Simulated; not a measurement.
**Polymorphs of TiSn2O6**

Method: DFT PBE, scalar-relativistic, plane waves, PAW. All cells share a 420 eV cutoff and Γ-centred k meshes spaced at most about 0.3 Å⁻¹ (2π included). No spin polarisation.

Energies over the elements count from the elements' standard structures at the same level (O₂ as a molecule), with no fitted energy shifts. The references include grey tin.

All energies are static (0 K, no zero-point motion). Only the structures computed here compete, so a lower one can exist. Kohn–Sham gaps at this level usually fall short of measured ones.

Invented guesses were relaxed alike, and ends that match in structure were merged. ΔE counts from the first row. Coordination counts O atoms around Sn and Ti (those within 1.25 times the shortest such distance or 1.15 times the sum of covalent radii, 1.27 where that leaves under three; a plus sign parts nearer from farther groups). The ends were matched against large subsets of the Crystallography Open Database and the Materials Project, so a missing match doesn't prove that a structure is unreported.

```
#                                        reached from  type and space group  atoms  Å³/atom  coordination  ΔE (meV/atom)  gap on mesh (eV)  in databases                                                                                                             checks
1  a relaxed cell, shaken at random and relaxed again            C2 (No. 5)      9     12.6  Ti 4+2, Sn 6              0              2.19      no match                                                                                                                  -
2                     Sn/Ti ordered on a cell of TiO2         C2/m (No. 12)      9     12.5    Ti 6, Sn 6              4              1.89      no match                                                                                                                  -
3                     Sn/Ti ordered on a cell of TiO2            Cm (No. 8)      9     12.8    Ti 6, Sn 6              4              1.87      no match                                                                                                                  -
4                     Sn/Ti ordered on a cell of TiO2            C2 (No. 5)      9     19.2    Ti 4, Sn 4            155              2.80      no match  phonons real on a 2×2×1 q mesh, imaginary between its points (to 71i cm⁻¹, which can come from the interpolation)
```

The lowest: Space group C2 (No. 5), monoclinic, a = 14.954 Å, b = 3.157 Å, c = 4.830 Å, β = 93.2°. Ti is surrounded by 2 O at 1.86 Å, 2 O at 1.98 Å and 2 O at 2.21 Å; Sn has 6 O at 2.08–2.15 Å; around O on its first site lie 1 Ti at 1.86 Å, 1 Sn at 2.10 Å and 1 Ti at 2.21 Å; around O on its second site lie 3 Sn at 2.08–2.15 Å; around O on its third site lie 1 Ti at 1.98 Å and 2 Sn at 2.09 Å. Its energy over the elements is −2.020 eV/atom. A negative formation energy is needed for stability but isn't enough: competing phases decide. An observed structure of this formula, if there is one, may be missing.

```cif
data_structure
_symmetry_space_group_name_H-M 'P 1'
_symmetry_Int_Tables_number 1
_cell_length_a 7.6418
_cell_length_b 7.6418
_cell_length_c 4.8304
_cell_angle_alpha 93.114
_cell_angle_beta 93.114
_cell_angle_gamma 23.842
_cell_volume 113.84
loop_
_atom_site_label
_atom_site_type_symbol
_atom_site_fract_x
_atom_site_fract_y
_atom_site_fract_z
_atom_site_occupancy
Ti1 Ti 0.93812 0.06188 0.50000 1
Sn1 Sn 0.35106 0.33729 0.97787 1
Sn2 Sn 0.66271 0.64894 0.02213 1
O1 O 0.44976 0.43093 0.67817 1
O2 O 0.78164 0.76643 0.78652 1
O3 O 0.09993 0.08598 0.80441 1
O4 O 0.91402 0.90007 0.19559 1
O5 O 0.23357 0.21836 0.21348 1
O6 O 0.56907 0.55024 0.32183 1
```

The second: Space group C2/m (No. 12), monoclinic, a = 14.939 Å, b = 3.136 Å, c = 4.827 Å, β = 92.7°. Ti is surrounded by 6 O at 1.98–2.00 Å; Sn has 6 O at 2.08–2.16 Å; around O on its first site lie 2 Ti at 2.00 Å and 1 Sn at 2.10 Å; O on its second site has 3 Sn at 2.08–2.16 Å; 1 more site not described. Counting O atoms around Sn and Ti, the first has Ti 4+2, Sn 6 and the second has Ti 6, Sn 6. The first is the arrangement of the second in a distorted form. Shaken at random and relaxed again, row 4 came back. Cells without such a test can be saddle points.

```cif
data_structure
_symmetry_space_group_name_H-M 'C2/m'
_symmetry_Int_Tables_number 12
_cell_length_a 14.9386
_cell_length_b 3.1358
_cell_length_c 4.8275
_cell_angle_alpha 90.000
_cell_angle_beta 92.746
_cell_angle_gamma 90.000
_cell_volume 225.88
loop_
_atom_site_label
_atom_site_type_symbol
_atom_site_symmetry_multiplicity
_atom_site_Wyckoff_symbol
_atom_site_fract_x
_atom_site_fract_y
_atom_site_fract_z
_atom_site_occupancy
Ti1 Ti 2 c 0.00000 0.00000 0.50000 1
Sn1 Sn 4 i 0.34446 0.00000 0.97509 1
O1 O 4 i 0.44115 0.00000 0.67429 1
O2 O 4 i 0.27395 0.50000 0.78507 1
O3 O 4 i 0.09271 0.00000 0.80623 1
```

Some structure types and database cells were kept out of the candidates from the start, so a known form may be missing.
